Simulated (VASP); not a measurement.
# MgTe (Cmcm) in VASP: further runs

One crystal, MgTe, is run at these levels: r2SCAN, PBE; tasks: single point.

Everything below comes from runs of VASP 6.6.1. Logs are shortened: lines on timing, memory, paths and dates and some standing lists are left out, and cuts for length are marked.

## 1. The cell of the first run

It takes space group Cmcm (No. 63, orthorhombic). The conventional cell has a = 4.817 Å, b = 8.431 Å, c = 6.203 Å, α = 90.00°, β = 90.00°, γ = 90.00°. Around Mg (site symmetry m2m) lie 5 Te at 2.80 to 3.10 Å. Te (site symmetry m2m) is surrounded by 5 Mg at 2.80 to 3.10 Å.

The cell was built by a generator and needn't be a form met in nature.

## 2. Single point, r2SCAN (uniaxial_x strain -1.0%)

POSCAR

```
MgTe
1.0
    4.8174617715      0.0000000000      0.0000000000
   -2.4087308857      4.2154635504      0.0000000000
    0.0000000000      0.0000000000      6.2026543550
Mg Te
2 2
Direct
    0.3333614239      0.6667228478      0.2500000000
    0.6666385761      0.3332771522      0.7500000000
    0.6651336120      0.3302672240      0.2500000000
    0.3348663880      0.6697327760      0.7500000000
```

INCAR.step1

```
SYSTEM = MgTe
  PREC = Accurate
  ENCUT = 520
  ISMEAR = 0
  SIGMA = 0.01
  LREAL = .False.
  LASPH = .True.
  NELM = 100
  NBANDS = 16
  GGA = PE
  ALGO = Normal
  EDIFF = 1E-4
  LWAVE = .True.
  LCHARG = .False.
```

INCAR.step2

```
SYSTEM = MgTe
  PREC = Accurate
  ENCUT = 520
  EDIFF = 1E-7
  ISMEAR = 0
  SIGMA = 0.01
  LREAL = .False.
  LASPH = .True.
  NELM = 100
  ALGO = Normal
  ISIF = 2
  LWAVE = .False.
  LCHARG = .False.
  METAGGA = R2SCAN
  LMIXTAU = .True.
  NBANDS = 16
  ISTART = 1
```

KPOINTS

```
Automatic mesh
0
Gamma
  6 6 4
  0 0 0
```

Potentials or basis: VASP PAW PBE potentials, release 64 (Mg, Te).

Command:

```
$ cat potpaw_PBE.64/Mg/POTCAR potpaw_PBE.64/Te/POTCAR > POTCAR
$ cp INCAR.step1 INCAR
$ mpirun -np 1 vasp_std > vasp.out
$ cp INCAR.step2 INCAR
$ mpirun -np 1 vasp_std > vasp.out
```

OUTCAR:

```text
SYSTEM = MgTe
   PREC = Accurate
   ENCUT = 520
   EDIFF = 1E-7
   ISMEAR = 0
   LREAL = .False.
   LASPH = .True.
   NELM = 100
   ISIF = 2
   METAGGA = R2SCAN
   ISTART = 1

 ion  position               nearest neighbor table
   1  0.333  0.667  0.250-   3 2.80   3 2.80   3 2.80   4 3.10   4 3.10
   2  0.667  0.333  0.750-   4 2.80   4 2.80   4 2.80   3 3.10   3 3.10
   3  0.665  0.330  0.250-   1 2.80   1 2.80   1 2.80   2 3.10   2 3.10
   4  0.335  0.670  0.750-   2 2.80   2 2.80   2 2.80   1 3.10   1 3.10

  LATTYP: Found a base centered orthorhombic cell.
 ALAT       =     4.8174617715
 B/A-ratio  =     1.7500765965
 C/A-ratio  =     1.2875357707

  Lattice vectors:

 A1 = (   2.4087308857,  -4.2154635504,   0.0000000000)
 A2 = (   2.4087308858,   4.2154635504,   0.0000000000)
 A3 = (   0.0000000000,   0.0000000000,   6.2026543550)

Analysis of symmetry for initial positions (statically):
=====================================================================
 Subroutine PRICEL returns:
 Original cell was already a primitive cell.

 Routine SETGRP: Setting up the symmetry group for a
 base centered orthorhombic supercell.

 Subroutine GETGRP returns: Found  8 space group operations
 (whereof  4 operations were pure point group operations)
 out of a pool of  8 trial point group operations.

The static configuration has the point symmetry C_2h.
 The point group associated with its full space group is D_2h.

Analysis of symmetry for dynamics (positions and initial velocities):
=====================================================================
 Subroutine PRICEL returns:
 Original cell was already a primitive cell.

 Routine SETGRP: Setting up the symmetry group for a
 base centered orthorhombic supercell.

 Subroutine GETGRP returns: Found  8 space group operations
 (whereof  4 operations were pure point group operations)
 out of a pool of  8 trial point group operations.

The dynamic configuration has the point symmetry C_2h.
 The point group associated with its full space group is D_2h.

 Subroutine INISYM returns: Found  8 space group operations
 (whereof  4 operations are pure point group operations),
 and found     1 'primitive' translations

----------------------------------------------------------------------------------------

                                     Primitive cell

  volume of cell :     125.9625

  direct lattice vectors                    reciprocal lattice vectors
     4.817461771  0.000000000  0.000000000     0.207578191  0.118610918  0.000000000
    -2.408730886  4.215463550  0.000000000     0.000000000  0.237221835  0.000000000
[... 96 lines left out ...]
   ISYM   =      2    0-nonsym 1-usesym 2-fastsym
   POTIM  = 0.5000    time-step for ionic-motion
   TEBEG  =    0.0;   TEEND  =   0.0 temperature during run
   PSTRESS=    0.0 pullay stress
   NELECT =      16.0000    total number of electrons
   NUPDOWN=      -1.0000    fix difference up-down
   EMIN   =  10.00;   EMAX   =-10.00  energy-range for DOS
   EFERMI =   0.00;   METHOD = LEGACY
   ISMEAR =     0;   SIGMA  =   0.01  broadening in eV -4-tet -1-fermi 0-gaus
   EFERMI_NEDOS =   21; number of points for ismear=-14 and -15
   IALGO  =     38    algorithm
   IMIX   =      4    mixing-type and parameters
     AMIX     =   0.40;   BMIX     =  1.00
     AMIX_MAG =   1.60;   BMIX_MAG =  1.00
  volume/ion in A,a.u.               =      31.49       212.51
  Fermi-wavevector in a.u.,A,eV,Ry     =   0.822939  1.555130  9.214259  0.677229
  Thomas-Fermi vector in A             =   1.934362
   LORBIT       =      0    0 simple, 1 ext, 2 COOP (PROOUT), +10 PAW based schemes
   METAGGA = R2SCAN    functional components
   LHFCALC =     F    Hartree Fock is set to
   AEXX    =    0.0000 exact exchange contribution
   IVDW    =     0    specifies the selected vdW correction
   LEPSILON=     F    determine dielectric tensor
   LRPA    =     F    only Hartree local field effects (RPA)
 non-spin polarized calculation
 Gauss-broadening in eV      SIGMA  =   0.01
  energy-cutoff  :      520.00
  volume of cell :      125.96
 maximum number of plane-waves:      3412
   NGX = 17   NGY = 19   NGZ = 23

 number of electron      15.9999999 magnetization

 Free energy of the ion-electron system (eV)
  ---------------------------------------------------
  ext. energy  EPLUGINS =         0.00000000
  ---------------------------------------------------
  free energy    TOTEN  =       -62.97905304 eV

  energy without entropy =      -62.97905304  energy(sigma->0) =      -62.97905304

 E-fermi :   3.1937     XC(G=0):  -8.4887

 val. band max:        3.1217852419   @ k =   0.0000   0.0000   0.0000
 cond. band min:       4.2787520931   @ k =   0.0000   0.0000   0.0000
 fundamental gap:      1.1569668512
 Fermi energy:         3.1937214497

 k-point     1 :       0.0000    0.0000    0.0000
  band No.  band energies     occupation
      1      -8.5496      2.00000
      2      -7.2515      2.00000
      3      -0.9003      2.00000
      4       0.8582      2.00000
      5       0.9282      2.00000
      6       2.0224      2.00000
[... 433 lines left out ...]
      3      -1.1383      2.00000
      4      -0.6912      2.00000
      5       0.0443      2.00000
      6       1.2020      2.00000
[... 8 lines left out ...]
     15      10.4370      0.00000
     16      10.7289      0.00000

 [... further k-points ...]

------------------------ aborting loop because EDIFF is reached ----------------------------------------

  FORCE on cell =-STRESS in cart. coord.  units (eV):
  Direction    XX          YY          ZZ          XY          YZ          ZX
  --------------------------------------------------------------------------------------
  -------------------------------------------------------------------------------------
  Total        0.3625113      0.2815023      0.1745033      0.0000000     -0.0000000      0.0000000
  in kB        4.6109551      3.5805625      2.2195908      0.0000000     -0.0000000      0.0000000
  external PRESSURE =       3.4703695 kB  Pullay stress =       0.0000000 kB

 VOLUME and BASIS-vectors are now :
 -----------------------------------------------------------------------------
  energy-cutoff  :      520.00
  volume of cell :      125.96
      direct lattice vectors                 reciprocal lattice vectors
     4.817461771  0.000000000  0.000000000     0.207578191  0.118610918  0.000000000
    -2.408730886  4.215463550  0.000000000     0.000000000  0.237221835  0.000000000
     0.000000000  0.000000000  6.202654355     0.000000000  0.000000000  0.161221300

 POSITION                                       TOTAL-FORCE (eV/Angst)
 -----------------------------------------------------------------------------------
      0.00000      2.81055      1.55066        -0.000000     -0.006220     -0.000000
      2.40873      1.40492      4.65199         0.000000      0.006220     -0.000000
      2.40873      1.39223      1.55066         0.000000      0.004656      0.000000
      0.00000      2.82323      4.65199        -0.000000     -0.004656     -0.000000
 -----------------------------------------------------------------------------------
    total drift:                                0.000000     -0.000000     -0.000000

  FREE ENERGIE OF THE ION-ELECTRON SYSTEM (eV)
  ---------------------------------------------------
  free  energy   TOTEN  =       -62.9790530422 eV

  energy  without entropy=      -62.9790530422  energy(sigma->0) =      -62.97905304
```

Run time: 3.9 min. Hardware: 1 thread of Intel Xeon Platinum 8488C (Sapphire Rapids), shared host; peak memory 0.29 GiB.

Results:

- Free energy: -62.9791 eV
- Pressure: 0.3 GPa
- Largest force: 0.006 eV/Å
- Band gap on the k mesh: 1.16 eV, direct

Forces in eV/Å, atoms in the order of the input:
```
Mg   0.000 -0.006  0.000
Mg   0.000  0.006  0.000
Te   0.000  0.005  0.000
Te   0.000 -0.005  0.000
```

Stress tensor (GPa, compression positive):
```
0.46 0.00 0.00
0.00 0.36 0.00
0.00 0.00 0.22
```

Caveat: the PAW data sets were made with another functional, which shifts forces and pressure a little; spin-orbit coupling is left out, which moves the levels of the heavy elements. A k mesh can miss the band edges.

## 3. Single point, PBE (uniaxial_x strain -1.0%)

INCAR

```
ALGO = Fast
EDIFF = 1E-7
ENCUT = 520
GGA = PE
ISIF = 2
ISMEAR = -1
LASPH = T
LCHARG = F
LREAL = F
LWAVE = F
NBANDS = 16
NELM = 100
PREC = Accurate
SIGMA = 0.02
```

KPOINTS

```
k-points
0
Gamma
  6 6 4
```

POSCAR is that of step 2.

Potentials or basis: VASP PAW PBE potentials, release 64 (Mg, Te).

Command:

```
$ cat potpaw_PBE.64/Mg/POTCAR potpaw_PBE.64/Te/POTCAR > POTCAR
$ mpirun -np 1 vasp_std > vasp.out
```

It took 71 s on 1 thread of Intel Xeon Platinum 8488C (Sapphire Rapids), shared host; peak memory 0.27 GiB.

Results (log left out):

- Free energy: -12.4721 eV
- Pressure: 1.1 GPa
- Largest force: 0.005 eV/Å
- Band gap on the k mesh: 0.64 eV, direct

Forces on the atoms (eV/Å):
```
Mg   0.000 -0.005  0.000
Mg   0.000  0.005  0.000
Te   0.000  0.004  0.000
Te   0.000 -0.004  0.000
```

Stress tensor (GPa, compression positive):
```
1.31 0.00 0.00
0.00 1.22 0.00
0.00 0.00 0.72
```

Levels at points of the mesh, in eV from the valence-band top:
| k point | band 5 | band 6 | band 7 | band 8 | band 9 | band 10 | band 11 | band 12 |
| --- | --- | --- | --- | --- | --- | --- | --- | --- |
| (0.00, 0.00, 0.00) | -2.11 | -1.04 | -1.02 | 0.00 | 0.64 | 1.70 | 3.71 | 3.79 |
| (0.50, 0.00, 0.00) | -2.84 | -2.82 | -1.73 | -1.17 | 1.35 | 3.22 | 4.60 | 4.68 |
| (0.00, 0.50, 0.00) | -2.84 | -2.76 | -1.76 | -1.12 | 1.42 | 3.32 | 4.69 | 4.75 |
| (0.00, 0.00, 0.50) | -1.66 | -1.66 | -1.61 | -1.61 | 2.39 | 2.39 | 3.90 | 3.90 |
| (0.50, 0.00, 0.50) | -2.15 | -2.15 | -1.00 | -1.00 | 2.72 | 2.72 | 3.79 | 3.79 |
| (0.00, 0.50, 0.50) | -2.09 | -2.09 | -0.96 | -0.96 | 2.75 | 2.75 | 3.77 | 3.77 |

Caveat: spin-orbit coupling is left out, which moves the levels of the heavy elements.
